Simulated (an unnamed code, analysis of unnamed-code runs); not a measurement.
## Zn vacancy with two H in ZnO: local vibrational mode, PBE

Subject: Zn vacancy with two H in ZnO. Wanted: its local vibrational mode, in one set-up (PBE, 72-site cell, PBE lattice, 420 eV, k: the single point 1/4 1/4 1/4). The model is a cell of 72 host atoms with 1 Zn taken out and 2 H put in. The frequencies come from force constants among the defect atom and its neighbours, with the masses of the isotopes named. A local or semilocal functional is the cheapest first rung.

Measured beforehand: Upper O-H stretch: 3349.6 cm⁻¹ at 9 K, by FTIR absorption (quoted in “Hydrogen-related defects in hydrothermally grown ZnO studied by Fourier Transform Infrared Spectroscopy”, 2010, Halvard Haug, quoting earlier work (2003)). Lower O-H stretch: 3312.2 cm⁻¹ at 9 K, by FTIR absorption (quoted in “Hydrogen-related defects in hydrothermally grown ZnO studied by Fourier Transform Infrared Spectroscopy”, 2010, Halvard Haug, quoting earlier work (2003)). The calculation is set beside it at the end.

Main program and level: unnamed code; plane-wave PAW DFT, PBE; relaxation of all atoms of a defect supercell.

**1. The starting structure**

The cell holds 73 atoms: 35 Zn, 36 O and 2 H. Its edges and angles: a = 9.839 Å, b = 9.839 Å, c = 10.587 Å, α = 90.0°, β = 90.0°, γ = 120.0°. It derives from ZnO (space group P6_3mc). Nearest the centre at fractional (0.556, 0.444, 0.500): H73 at 1.00 Å, H72 at 1.00 Å, O36 at 2.00 Å, O28 at 2.00 Å, O59 at 2.00 Å, O38 at 2.01 Å, Zn33 at 3.25 Å, Zn25 at 3.25 Å.

The host's primitive cell comes from a first run (plane-wave PAW DFT, PBE; relaxation of the host's cell and atoms): vectors of 3.280, 3.280 and 5.293 Å. That is 12.33 Å³ an atom, 3.6 % over the diffraction cell's volume. The supercell is built on it.

**2. Relaxation, charge 0**

Every later number rests on the structure around the defect, so the atoms are relaxed at the host's lattice first.

Input file relax/input.yaml:

```yaml
relax:
  f_tol: 0.01
  max_steps: 80
  random_displacement: { amplitude: 0.02, seed: 317 }
crystal:
  lattice:
    - [9.83855992, 0.0, 0.0]
    - [-4.91927996, 8.52044282, 0.0]
    - [0.0, 0.0, 10.58650211]
  atoms:
    - { symbol: Zn, position: [0.111111111, 0.222222222, 0.249983552] }
    - { symbol: Zn, position: [0.222222222, 0.111111111, -1.6448e-05] }
    - { symbol: O, position: [0.222222222, 0.111111111, 0.189521448] }
    - { symbol: O, position: [0.111111111, 0.222222222, 0.439521448] }
    - { symbol: Zn, position: [0.111111111, 0.222222222, 0.749983552] }
    - { symbol: Zn, position: [0.222222222, 0.111111111, 0.499983552] }
    - { symbol: O, position: [0.222222222, 0.111111111, 0.689521448] }
    - { symbol: O, position: [0.111111111, 0.222222222, 0.939521448] }
    - { symbol: Zn, position: [0.111111111, 0.555555556, 0.249983552] }
    - { symbol: Zn, position: [0.222222222, 0.444444444, -1.6448e-05] }
    - { symbol: O, position: [0.222222222, 0.444444444, 0.189521448] }
    - { symbol: O, position: [0.111111111, 0.555555556, 0.439521448] }
    - { symbol: Zn, position: [0.111111111, 0.555555556, 0.749983552] }
    - { symbol: Zn, position: [0.222222222, 0.444444444, 0.499983552] }
    - { symbol: O, position: [0.222222222, 0.444444444, 0.689521448] }
    - { symbol: O, position: [0.111111111, 0.555555556, 0.939521448] }
    - { symbol: Zn, position: [0.111111111, 0.888888889, 0.249983552] }
    - { symbol: Zn, position: [0.222222222, 0.777777778, -1.6448e-05] }
    - { symbol: O, position: [0.222222222, 0.777777778, 0.189521448] }
    - { symbol: O, position: [0.111111111, 0.888888889, 0.439521448] }
    - { symbol: Zn, position: [0.111111111, 0.888888889, 0.749983552] }
    - { symbol: Zn, position: [0.222222222, 0.777777778, 0.499983552] }
    - { symbol: O, position: [0.222222222, 0.777777778, 0.689521448] }
    - { symbol: O, position: [0.111111111, 0.888888889, 0.939521448] }
    - { symbol: Zn, position: [0.444444444, 0.222222222, 0.249983552] }
    - { symbol: Zn, position: [0.555555556, 0.111111111, -1.6448e-05] }
    - { symbol: O, position: [0.555555556, 0.111111111, 0.189521448] }
    - { symbol: O, position: [0.444444444, 0.222222222, 0.439521448] }
    - { symbol: Zn, position: [0.444444444, 0.222222222, 0.749983552] }
    - { symbol: Zn, position: [0.555555556, 0.111111111, 0.499983552] }
    - { symbol: O, position: [0.555555556, 0.111111111, 0.689521448] }
    - { symbol: O, position: [0.444444444, 0.222222222, 0.939521448] }
    - { symbol: Zn, position: [0.444444444, 0.555555556, 0.249983552] }
    - { symbol: Zn, position: [0.555555556, 0.444444444, -1.6448e-05] }
    - { symbol: O, position: [0.555555556, 0.444444444, 0.189521448] }
    - { symbol: O, position: [0.444444444, 0.555555556, 0.439521448] }
    - { symbol: Zn, position: [0.444444444, 0.555555556, 0.749983552] }
    - { symbol: O, position: [0.555555556, 0.444444444, 0.689521448] }
    - { symbol: O, position: [0.444444444, 0.555555556, 0.939521448] }
    - { symbol: Zn, position: [0.444444444, 0.888888889, 0.249983552] }
    - { symbol: Zn, position: [0.555555556, 0.777777778, -1.6448e-05] }
    - { symbol: O, position: [0.555555556, 0.777777778, 0.189521448] }
    - { symbol: O, position: [0.444444444, 0.888888889, 0.439521448] }
    - { symbol: Zn, position: [0.444444444, 0.888888889, 0.749983552] }
    - { symbol: Zn, position: [0.555555556, 0.777777778, 0.499983552] }
    - { symbol: O, position: [0.555555556, 0.777777778, 0.689521448] }
    - { symbol: O, position: [0.444444444, 0.888888889, 0.939521448] }
    - { symbol: Zn, position: [0.777777778, 0.222222222, 0.249983552] }
    - { symbol: Zn, position: [0.888888889, 0.111111111, -1.6448e-05] }
    - { symbol: O, position: [0.888888889, 0.111111111, 0.189521448] }
    - { symbol: O, position: [0.777777778, 0.222222222, 0.439521448] }
    - { symbol: Zn, position: [0.777777778, 0.222222222, 0.749983552] }
    - { symbol: Zn, position: [0.888888889, 0.111111111, 0.499983552] }
    - { symbol: O, position: [0.888888889, 0.111111111, 0.689521448] }
    - { symbol: O, position: [0.777777778, 0.222222222, 0.939521448] }
    - { symbol: Zn, position: [0.777777778, 0.555555556, 0.249983552] }
    - { symbol: Zn, position: [0.888888889, 0.444444444, -1.6448e-05] }
    - { symbol: O, position: [0.888888889, 0.444444444, 0.189521448] }
    - { symbol: O, position: [0.777777778, 0.555555556, 0.439521448] }
    - { symbol: Zn, position: [0.777777778, 0.555555556, 0.749983552] }
    - { symbol: Zn, position: [0.888888889, 0.444444444, 0.499983552] }
    - { symbol: O, position: [0.888888889, 0.444444444, 0.689521448] }
    - { symbol: O, position: [0.777777778, 0.555555556, 0.939521448] }
    - { symbol: Zn, position: [0.777777778, 0.888888889, 0.249983552] }
    - { symbol: Zn, position: [0.888888889, 0.777777778, -1.6448e-05] }
    - { symbol: O, position: [0.888888889, 0.777777778, 0.189521448] }
    - { symbol: O, position: [0.777777778, 0.888888889, 0.439521448] }
    - { symbol: Zn, position: [0.777777778, 0.888888889, 0.749983552] }
    - { symbol: Zn, position: [0.888888889, 0.777777778, 0.499983552] }
    - { symbol: O, position: [0.888888889, 0.777777778, 0.689521448] }
    - { symbol: O, position: [0.777777778, 0.888888889, 0.939521448] }
    - { symbol: H, position: [0.555555999, 0.444444001, 0.594400552] }
    - { symbol: H, position: [0.500030999, 0.333395001, 0.469752552] }
basis:
  ecutwfc: 420
  xc_grid: 2
hamiltonian:
  xc: pbe
kpoints:
  mp_grid: { grid: [1, 1, 1], shift: [0.25, 0.25, 0.25] }
scf:
  occupations: { method: fermi_dirac, width: 0.01 }
  max_iter: 120
output:
  forces: true
checkpoint:
  write: "../relax.run"
  compress: false
  write_wavefunctions: true
  write_every: 100000
```

The run is started by

```bash
$ dft run input.yaml --threads 2 --pin off --max-ram 4710MiB --backend cpu --events-out ev --progress --plain --runs-dir out
```

Numbers of over 12 decimals in the logs are rounded to 6 here.

Output:

```text
[... repeated set-up lines and file paths are left out, and long positions are rounded to six places ...]
Engine: dft, aarch64-unknown-linux-gnu
Pseudopotentials: kind: paw
Pseudopotential: Zn, paw, valence charge 12, recommended cutoff 420 eV (normal), Zn.paw
Pseudopotential: O, paw, valence charge 6, recommended cutoff 420 eV (normal), O.paw
Pseudopotential: H, paw, valence charge 1, recommended cutoff 420 eV (normal), H.paw
Functional definition: PBE
  parameter kappa = 0.804
  parameter beta = 0.066725
  exchange = pbe_x(kappa = kappa, mu = beta*pi^2/3)
  correlation = pbe_c(beta = beta)
Crystal: 73 atoms, lattice volume = 887.455 Å³
Basis set: ecut = 420 eV, 17351 PW (Γ), exchange–correlation on 144×144×144 points (8 copies of the dense FFT grid, shifted against one another)
Bands: 392, of which v1, the nominal top of the filled ones, is band 319 counted from 1 (318 counted from 0)
Symmetry: 1 space group operations
k-points: 1
Non-local potential: Zn, projectors of the file, l = 0: 2, l = 1: 2, l = 2: 3, l = 3: 1
Non-local potential: O, projectors of the file, l = 0: 2, l = 1: 2, l = 2: 1
Non-local potential: H, projectors of the file, l = 0: 2, l = 1: 1
PAW form: soft (Blöchl's): semilocal exchange-correlation on the pseudo side does not see the compensation charge
PAW one-centre angular grid: Zn, 590 points (default); XC on 64 Gauss nodes
PAW one-centre angular grid: O, 110 points (default); XC on 64 Gauss nodes
PAW one-centre angular grid: H, 110 points (default); XC on 64 Gauss nodes
Initial density: superposition of atomic densities (neutral atoms: chi_scale 0, normalization atom), corrected by the library's trained network
Initial wavefunctions: pseudopotential atomic-orbital guess
Functional: x = pbe(κ = 0.804, μ = 0.219515), c = pbe(β = 0.066725)
SCF iter   1: F=—  HF=-136638.367135 eV  |F-HF|=—  |Δ(HF+E_count)|=         —  Δρ=2.20e-3  dr2=6.31e-2  ethr=1.77e-3  ⟨swp⟩=6.0  Hψ=1585  notcnv=0  defer=5
preconditioner: auto → Resta (q_TF=auto, 2.582 Å⁻¹)  ε∞=7.3  [insulator: Δε(μ)=1.960 eV  Ē_g=12.511 eV  σ=0.010 eV  W_gap=1.00  n_scr=242 (ndim 8)  ℏωp=31.5 eV  f_vac=0.044  D(μ)=0.00/eV (n_scr^D=0)  ε∞_Penn≈7.3]
SCF iter   2: F=—  HF=-136638.360684 eV  |F-HF|=—  |Δ(HF+E_count)|=   6.45e-3  Δρ=1.04e-3  dr2=1.78e-2  ethr=9.90e-6  ⟨swp⟩=2.0  Hψ=776  notcnv=0  defer=67
SCF iter   3: F=—  HF=-136638.358583 eV  |F-HF|=—  |Δ(HF+E_count)|=   2.10e-3  Δρ=4.69e-4  dr2=6.69e-3  ethr=2.78e-6  ⟨swp⟩=2.0  Hψ=650  notcnv=0  defer=67
SCF iter   4: F=—  HF=-136638.357223 eV  |F-HF|=—  |Δ(HF+E_count)|=   1.36e-3  Δρ=2.74e-4  dr2=7.47e-4  ethr=1.05e-6  ⟨swp⟩=2.0  Hψ=650  notcnv=0  defer=67
SCF iter   5: F=—  HF=-136638.357299 eV  |F-HF|=—  |Δ(HF+E_count)|=   7.55e-5  Δρ=1.40e-4  dr2=1.69e-4  ethr=1.17e-7  ⟨swp⟩=2.0  Hψ=610  notcnv=0  defer=67
SCF iter   6: F=—  HF=-136638.357300 eV  |F-HF|=—  |Δ(HF+E_count)|=   1.40e-6  Δρ=4.90e-5  dr2=1.83e-5  ethr=2.65e-8  ⟨swp⟩=2.0  Hψ=644  notcnv=0  defer=67
SCF iter   7: F=—  HF=-136638.357302 eV  |F-HF|=—  |Δ(HF+E_count)|=   1.67e-6  Δρ=2.67e-5  dr2=4.99e-6  ethr=2.86e-9  ⟨swp⟩=3.0  Hψ=646  notcnv=0  defer=67
SCF iter   8: F=-136638.357304 eV  HF=-136638.357304 eV  |F-HF|=3.80e-7  |Δ(HF+E_count)|=   2.29e-6  Δρ=9.37e-6  dr2=8.26e-7  ethr=3.92e-10  ⟨swp⟩=5.0  Hψ=1496  notcnv=0
SCF 1 converged in 8 iterations: F = -136638.357304 eV  dr2 = 8.26e-7
  greatest PAW one-centre occupation: 0.988 electrons in one spin orbital (limit 2), on the Zn atom at site 59 (counted from 0), in its partial waves of l = 2
relax step   1: F+E_penalty+E_count = -136638.35730433 eV  Δ(F+E_penalty+E_count) = +0.000e0 eV  max|allowed force component| = 1.719e0 eV/Å  Δτ_max = 0.0000 Å  (8 SCF iters, dr2 threshold 2.50e-6 eV, accepted)
[... the SCF cycles and remarks between the steps are left out from here to the last step ...]
relax step   2: F+E_penalty+E_count = -136638.86240863 eV  Δ(F+E_penalty+E_count) = -5.051e-1 eV  max|allowed force component| = 1.094e0 eV/Å  Δτ_max = 0.1958 Å  (6 SCF iters, dr2 threshold 1.00e-4 eV, accepted)
relax step   3: F+E_penalty+E_count = -136639.07235797 eV  Δ(F+E_penalty+E_count) = -2.099e-1 eV  max|allowed force component| = 4.916e-1 eV/Å  Δτ_max = 0.0576 Å  (7 SCF iters, dr2 threshold 7.47e-5 eV, accepted)
relax step   4: F+E_penalty+E_count = -136639.08427083 eV  Δ(F+E_penalty+E_count) = -1.191e-2 eV  max|allowed force component| = 1.119e-1 eV/Å  Δτ_max = 0.1145 Å  (6 SCF iters, dr2 threshold 4.88e-5 eV, accepted)
relax step   5: F+E_penalty+E_count = -136639.09146712 eV  Δ(F+E_penalty+E_count) = -7.196e-3 eV  max|allowed force component| = 1.918e-1 eV/Å  Δτ_max = 0.0919 Å  (8 SCF iters, dr2 threshold 7.82e-7 eV, accepted)
relax step   6: F+E_penalty+E_count = -136639.09776844 eV  Δ(F+E_penalty+E_count) = -6.301e-3 eV  max|allowed force component| = 3.004e-2 eV/Å  Δτ_max = 0.0478 Å  (7 SCF iters, dr2 threshold 2.30e-6 eV, accepted)
SCF iter   1: F=—  HF=-136639.098148 eV  |F-HF|=—  |Δ(HF+E_count)|=         —  Δρ=4.14e-4  dr2=5.42e-4  ethr=7.47e-7  ⟨swp⟩=5.0  Hψ=964  notcnv=0  defer=67
SCF iter   2: F=—  HF=-136639.098020 eV  |F-HF|=—  |Δ(HF+E_count)|=   1.29e-4  Δρ=2.10e-4  dr2=1.36e-4  ethr=8.50e-8  ⟨swp⟩=2.0  Hψ=642  notcnv=0  defer=67
SCF iter   3: F=—  HF=-136639.097997 eV  |F-HF|=—  |Δ(HF+E_count)|=   2.27e-5  Δρ=4.63e-5  dr2=1.63e-5  ethr=2.13e-8  ⟨swp⟩=2.0  Hψ=644  notcnv=0  defer=67
SCF iter   4: F=—  HF=-136639.098153 eV  |F-HF|=—  |Δ(HF+E_count)|=   1.56e-4  Δρ=1.94e-5  dr2=2.88e-6  ethr=2.55e-9  ⟨swp⟩=3.0  Hψ=645  notcnv=0  defer=67
SCF iter   5: F=—  HF=-136639.098154 eV  |F-HF|=—  |Δ(HF+E_count)|=   5.74e-7  Δρ=7.78e-6  dr2=6.28e-7  ethr=4.51e-10  ⟨swp⟩=2.0  Hψ=644  notcnv=0  defer=67
SCF iter   6: F=—  HF=-136639.098154 eV  |F-HF|=—  |Δ(HF+E_count)|=   3.89e-8  Δρ=4.05e-6  dr2=1.46e-7  ethr=9.84e-11  ⟨swp⟩=2.0  Hψ=644  notcnv=0  defer=67
SCF iter   7: F=-136639.098154 eV  HF=-136639.098154 eV  |F-HF|=5.36e-9  |Δ(HF+E_count)|=   5.97e-9  Δρ=1.39e-6  dr2=2.24e-8  ethr=1.57e-11  ⟨swp⟩=4.0  Hψ=1312  notcnv=0
SCF 7 converged in 7 iterations: F = -136639.098154 eV  dr2 = 2.24e-8
relax step   7: F+E_penalty+E_count = -136639.09815406 eV  Δ(F+E_penalty+E_count) = -3.856e-4 eV  max|allowed force component| = 6.453e-3 eV/Å  Δτ_max = 0.0088 Å  (7 SCF iters, accepted)
NSCF: frozen V_eff on 1 k-points
the band table was solved once a step of the walk had ended and its energy, with any forces and stress, was formed, with the checks that follow a solve (1377 applications of the Hamiltonian). They found nothing against the state; [...]
SCF converged after 7 iterations
Free energy (F): -136639.098154 eV
Harris-Foulkes:  -136639.098154 eV  (|F-HF|=5.36e-9)
Internal energy: -136639.098154 eV  (E = F + TS)
E sigma→0 (E₀):  -136639.098154 eV
Fermi energy:    7.570510 eV
--- Per-component energies (eV) ---
  E_band       = 745.679607
  E_kinetic    = 10876.175515
  E_local      = -72530.976258  (includes V_loc(G=0)·N_el)
  E_nonlocal   = 23416.419639
  E_hartree    = 29795.056854
  E_xc         = -7428.727949
  E_vxc        = -5173.008497  (∫ρ·V_xc dr)
  E_paw        = -69819.268163  (= ΣΔE_a)
  E_vpaw       = -15433.115312  (= ΣTr[D̂ρ^β])
  E_aug_tail   = 0.072810  (compensation charges beyond the density's cutoff)
  E_ewald      = -50947.850602
  E_smearing   = -0.000000  (= −TS)
  E_closure    = -0.000000  (closes the sum)
  Σ components = -136639.098154   (vs F -136639.098154, Δ=0.00e0)
--- Forces (eV/Å), atoms counted from 1 ---
  atom   1  Zn    -0.00106476    -0.00054276     0.00047582
  atom   2  Zn    -0.00000341     0.00091493    -0.00059651
  [... 3 atoms left out ...]
  atom   6  Zn     0.00102732     0.00024274    -0.00127974
  [... 21 atoms left out ...]
  atom  28  O     -0.00135892    -0.00450643    -0.00123705
  atom  29  Zn    -0.00069337     0.00117099    -0.00383896
  atom  30  Zn    -0.00004848     0.00055573    -0.00107986
  [... 5 atoms left out ...]
  atom  36  O     -0.00126739     0.00172361     0.00292087
  atom  37  Zn     0.00081432    -0.00100284    -0.00316912
  atom  38  O      0.00245301     0.00246928     0.00339781
  [... 20 atoms left out ...]
  atom  59  O      0.00144223     0.00192787     0.00264535
  [... 12 atoms left out ...]
  atom  72  H      0.00108758     0.00628937     0.00645159
  atom  73  H      0.00039809    -0.00318738    -0.00528313
  max |Σ_I F_I| component: 7.69e-5 eV/Å
--- Band table (eV) ---
  k-point 0: bands = ["-12.8297", "-12.6961", "-11.1653", "-11.0626", [... 384 left out ...] "16.4961", "16.5351", "16.5832", "16.6533"]
--- Relaxed structure (7 steps of the walk, 7 accepted, 0 SCFs on fresh bases) ---
  F+E_penalty+E_count = -136639.09815406 eV   max|allowed force component| = 6.453e-3 eV/Å
  atoms:
    - { symbol: Zn, position: [0.110659, 0.222657, 0.249302] }
    - { symbol: Zn, position: [0.221587, 0.110459, -0.001572] }
    [... 3 atoms left out ...]
    - { symbol: Zn, position: [0.214000, 0.108014, 0.500047] }
    [... 21 atoms left out ...]
    - { symbol: O, position: [0.443083, 0.217438, 0.433657] }
    - { symbol: Zn, position: [0.442735, 0.218852, 0.749657] }
    - { symbol: Zn, position: [0.562135, 0.107615, 0.500295] }
    [... 5 atoms left out ...]
    - { symbol: O, position: [0.443450, 0.551602, 0.442965] }
    - { symbol: Zn, position: [0.439163, 0.563583, 0.752030] }
    - { symbol: O, position: [0.559148, 0.451690, 0.693036] }
    [... 20 atoms left out ...]
    - { symbol: O, position: [0.775381, 0.551258, 0.443018] }
    [... 12 atoms left out ...]
    - { symbol: H, position: [0.567670, 0.469564, 0.601124] }
    - { symbol: H, position: [0.501020, 0.331228, 0.449633] }
```

The job ended after 5 min (2 threads of Arm Neoverse V1, shared host; peak memory 2.2 GiB; 10 min of CPU time).

(Continued in part 2 of 2.)

[Logs are printed without paths, hosts, clocks, repeated set-up lines and the standing remarks that a program may print on its own settings, such as how far it seeks lower states.]

[Hosts, paths, dates, database ids (printed as entryN), source tags and the programs' standing remarks are cut or masked in the printed files.]

[For some hosts the program warned that the k-mesh of the response run may be too coarse for force constants and the static dielectric constant; such warnings are not shown here.]
